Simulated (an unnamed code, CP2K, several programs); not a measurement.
Energy against volume for BiScO3 (cubic perovskite), at fixed shape and fractional coordinates, computed by several methods (PBE and r2SCAN, where shown, with plane waves in the unnamed code); the cell shown is that of r2SCAN. It is cubic, Pm-3m (No. 221); a = 4.038 Å in the conventional setting, 13.17 Å³ an atom. Bi is surrounded by 12 O at 2.86 Å; Sc is surrounded by 6 O at 2.02 Å; O is surrounded by 2 Sc at 2.02 Å and 4 Bi at 2.86 Å. No spin polarisation and no zero-point or thermal motion; the cell was built from a prototype and may be hypothetical. Energies count from each curve's lowest point; fits are third-order Birch-Murnaghan.

```yaml
crystal:
  lattice:
    - [4.03798, 0.00000, 0.00000]
    - [0.00000, 4.03798, 0.00000]
    - [0.00000, 0.00000, 4.03798]
  atoms:
    - { symbol: Bi, position: [0.00000, 0.00000, 0.00000] }
    - { symbol: Sc, position: [0.50000, 0.50000, 0.50000] }
    - { symbol: O, position: [0.50000, 0.50000, 0.00000] }
    - { symbol: O, position: [0.50000, 0.00000, 0.50000] }
    - { symbol: O, position: [0.00000, 0.50000, 0.50000] }
```

**Question.** PBE/SZV (CP2K), on the shape of the cell shown, gives

| V (Å³/atom) | E (meV/atom) |
| --- | --- |
| 11.588 | 250.62 |
| 12.378 | 97.27 |
| 13.168 | 21.53 |
| 13.958 | 0.00 |
| 14.748 | 18.85 |

This method gives a far smaller gap than DFT in a full basis, or none.
What equilibrium volume and bulk modulus follow?

**Answer.** V₀ = 13.94 Å³ an atom and B₀ = 142 GPa.

PBE/DZVP (CP2K), on the shape of the cell shown:
```
V (Å³/atom)  E (meV/atom)
     11.588        178.46
     12.378         55.35
     13.168          2.95
     13.958          0.00
     14.748         33.98
```
V₀ = 13.60 Å³ an atom and B₀ = 145 GPa.

**Question.** PBE, on the shape of its own relaxed cell, gives
```csv
V (Å³/atom),E (meV/atom)
12.675,25.13
13.080,5.99
13.484,0.00
13.889,5.35
14.294,20.18
```
What equilibrium volume and bulk modulus follow?

**Answer.** V₀ = 13.49 Å³ an atom and B₀ = 148 GPa.

light PBE (260 eV, its own mesh), on the shape of the cell shown:

| V (Å³/atom) | E (meV/atom) |
| --- | --- |
| 12.115 | 45.38 |
| 12.641 | 39.55 |
| 13.168 | 69.06 |
| 13.695 | 24.92 |
| 14.222 | 0.00 |
| 14.748 | 98.65 |

The points scatter about a smooth fit, as a low cutoff and a light mesh can make them, so no fit is quoted.

**Question.** r2SCAN, on the shape of its own relaxed cell, gives
```csv
V (Å³/atom),E (meV/atom)
12.378,27.10
12.773,6.39
13.168,0.00
13.563,5.80
13.958,21.98
```
What equilibrium volume and bulk modulus follow?

**Answer.** V₀ = 13.17 Å³ an atom and B₀ = 164 GPa.

Spin-orbit coupling is left out; in compounds of Pb, Bi, Tl or Hg it can lower a gap by up to about 1 eV, split its edges or invert the bands.

Wall-clock times with 5 atoms in the input, where recorded: PBE single point in the unnamed code (11 runs), 0.38 to 1.1 s each; r2SCAN single point in the unnamed code (5 runs), 2.4 to 2.7 s each. They ran on 2 threads of Arm Neoverse V2. Each time covers all that its run computed. The hosts were shared, so the times are rough. The unnamed code was a development build.
